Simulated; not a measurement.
Crystal: TaTe.

```xyz
2
Lattice="3.6169 0.0000 0.0000 0.0000 3.6169 0.0000 0.0000 0.0000 3.6169" Properties=species:S:1:pos:R:3 pbc="T T T"
Ta    0.0000    0.0000    0.0000
Te    1.8085    1.8085    1.8085
```

The cell was built by a generator and needn't be a form met in nature.

```yaml
Program: an electronic-structure code
Task: relaxation of cell and atoms
Functional: PBE
Dispersion: D3(BJ)
Potentials_or_basis: built-in PAW
Cutoff: "420 eV (not typed: the program's choice for these potentials)"
k_mesh: 7 × 7 × 7
Occupations: fermi-dirac, width 0.05 eV
Spin: no spin polarisation
```

At the start: volume 23.66 Å³/atom.

How do energy, volume and symmetry change on relaxing?

It ends after 6 steps and the volume is 19.23 Å³/atom (-18.7 %); space group Pm-3m (No. 221, to 0.05 Å).

The path:
```tsv
step	energy change (eV)	largest force (eV/Å)	volume (Å³)
1	0.0000	0.0000	47.32
2	-0.6272	0.0000	40.73
3	-0.6711	0.0000	37.36
4	-0.6873	0.0000	38.58
5	-0.6875	0.0000	38.46
6	-0.6861	0.0000	38.46
```

Final structure:
```
Ta Te
1.0
     3.37560    0.00000    0.00000
     0.00000    3.37560    0.00000
     0.00000    0.00000    3.37560
Ta Te
1 1
Cartesian
  0.0000 0.0000 0.0000
  1.6878 1.6878 1.6878
```

Caveat: the volume moved by over 15 %; the plane-wave basis is chosen anew once the cell has moved, so the energies of steps on either side of that aren't comparable; pairwise dispersion overbinds metals, which lowers pressure and volume.

Timing: the PBE+D3(BJ) cell relaxation behind this (2 atoms in its input) took 7.4 s of wall time on 2 threads of Intel Xeon at 2.7 GHz, with a peak memory of 0.35 GiB. Launch command: `dft run input.yaml --threads 2 --pin off --max-ram 5632MiB --backend cpu --events-out ev --progress --plain --runs-dir out`. The host was shared with other jobs. The program was a development build.
